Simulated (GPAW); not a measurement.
## AlP in GPAW: convergence with plane-wave cutoff (eV)

AlP:

```
CELL_PARAMETERS angstrom
3.11911 0.00000 0.00000
0.00000 3.11911 0.00000
0.00000 0.00000 3.11911
ATOMIC_POSITIONS crystal
Al 0.00000 0.00000 0.00000
P 0.50000 0.50000 0.50000
```

The cell was built by a generator and needn't be a form met in nature.

| Quantity | Value |
| --- | --- |
| Program | GPAW 26.7.0 |
| Task | convergence study |
| Functional | PBE |
| Potentials or basis | GPAW PAW data sets (gpaw-data 1.2.1) |
| Cutoff | 200 eV |
| Basis | pw |
| k mesh | 9 × 9 × 9 |
| Occupations | fermi-dirac, width 0.05 eV |
| Spin | no spin polarisation |

These are the settings of the first run; the series varies plane-wave cutoff (eV), with any setting tied to it.

Hardware: 1 thread of Intel(R) Xeon(R) 6975P-C (Granite Rapids), on a shared host.

Problem. The values tried are 200, 250, 300, 350, 400, 500, 600, 800, 1000, loosest first. From which on does the pressure stay within 0.1 GPa of the tightest run that finished?

Solution. From 250 on.

```tsv
plane-wave cutoff (eV)	energy less the tightest run, at zero smearing (meV/atom)	pressure (GPa)	SCF cycles	CPU time (s)	peak memory (GiB)
200	11.51	0.38	9	2.4	0.12
250	7.05	0.41	9	2.4	0.12
300	4.50	0.43	9	2.6	0.12
350	2.71	0.47	9	2.7	0.13
400	1.97	0.50	9	3	0.13
500	1.46	0.50	9	4.4	0.13
600	0.98	0.49	9	4.5	0.14
800	0.20	0.50	9	6.2	0.15
1000	0.00	0.51	9	7.5	0.17
```

Against the tightest run, the energy stays within 1 meV/atom from 600 on. The tightest run that finished is the yardstick and may itself not be fully converged.
